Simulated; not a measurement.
Start of a relaxation of Na3Nb2O:

```
Na Nb O
1.0
     3.44770    0.00000    0.00000
     0.00000    3.44770    0.00000
     0.00000    0.00000    7.50363
Na Nb O
3 2 1
Direct
  0.50000 0.00000 0.99831
  0.00000 0.50000 0.99831
  0.00000 0.00000 0.37926
  0.50000 0.50000 0.26656
  0.00000 0.00000 0.73394
  0.50000 0.50000 0.62362
```

These are results of DFT PBE, scalar-relativistic, plane waves, PAW, not measurements. Cutoff 420 eV, Gaussian smearing, Γ-centred meshes. Cell and atoms relax first on a coarse mesh and then on a finer one. In between, the cell is made exact in the group found at 0.06 Å. In metals the finer mesh still leaves noise of several meV/atom or more. The steps can't lower the symmetry of their start. No spin polarisation.

A guess keeps its type if space group and coordination stay and the shape of the cell changes little (axis ratios within about 15 %, angles within 6°); the volume may change.

Question: Does it keep its structure type, or change into something else?

Answer: It doesn't keep its type. The symmetry stays P4mm (No. 99). The volume per atom grows by 29.5 %, from 14.9 to 19.3 Å³. The shortest distance goes from 2.44 Å (Na–Na) to 2.22 Å (Na–Na). The ratio c/a of the conventional cell changes by a factor of 1.71. Counting neighbours within 15 % of an atom's shortest distance, the start has Na 5/8, Nb 9, O 5 and the end Na 4/9, Nb 4/12, O 4. In detail, at the end Na on a site of symmetry 2mm is surrounded by 4 Na at 2.22 Å, 4 Na at 3.14 Å and 4 Nb at 3.25–3.29 Å; Nb on its first site is surrounded by 4 Nb at 3.14 Å and 8 Na at 3.25–3.37 Å; around O lie 4 Nb at 2.24 Å, 4 O at 3.14 Å, 4 Na at 3.55 Å and 4 Na at 3.85 Å; 2 more sites not described.

```cif
data_structure
_symmetry_space_group_name_H-M 'P 1'
_symmetry_Int_Tables_number 1
_cell_length_a 3.1404
_cell_length_b 3.1404
_cell_length_c 11.7119
_cell_angle_alpha 90.000
_cell_angle_beta 90.000
_cell_angle_gamma 90.000
_cell_volume 115.50
loop_
_atom_site_label
_atom_site_type_symbol
_atom_site_fract_x
_atom_site_fract_y
_atom_site_fract_z
_atom_site_occupancy
Na1 Na 0.50000 0.00000 0.96930 1
Na2 Na 0.00000 0.50000 0.96930 1
Na3 Na 0.00000 0.00000 0.42899 1
Nb1 Nb 0.50000 0.50000 0.21259 1
Nb2 Nb 0.00000 0.00000 0.72241 1
O1 O 0.50000 0.50000 0.69741 1
```

Energies over the elements count from the elements' standard structures at the same level (O₂ as a molecule), with no fitted energy shifts.

Question: At what energy does it end?

Answer: +0.58 eV/atom. A positive value: parting into the elements would lower its energy.

The last run used a 12×12×4 mesh (in the run's order of axes) for its 6-atom cell and Gaussian smearing of 0.10 eV. The cell is a metal run without spin; a magnetic state may lie lower. A structure relaxed within its symmetry needn't be a true minimum. Another cell of Na3Nb2O relaxed alike, in Cmmm, lies 0.43 eV/atom lower, so this cell isn't the stable form at this level.

In counts of neighbours, a slash parts the counts of unlike sites.

Timing: 5 of the runs behind this (inputs of 6 atoms; 1 unconverged or failed) lasted 4.7 s to 4.6 min of wall time each (median 2.7 min), on one thread of Intel Xeon Platinum 8259CL (Skylake/Cascade Lake). For example: PBE single point, 4.7 s; PBE cell relaxation (3 runs), 2.7 to 4.6 min each. Launch command: `dft run input.yaml --threads 1 --pin off --max-ram 2560MiB --backend cpu --events-out ev --progress --plain --runs-dir out`. The times give a sense of scale, and aren't a controlled comparison. The hosts were shared with other jobs. The program was a development build.
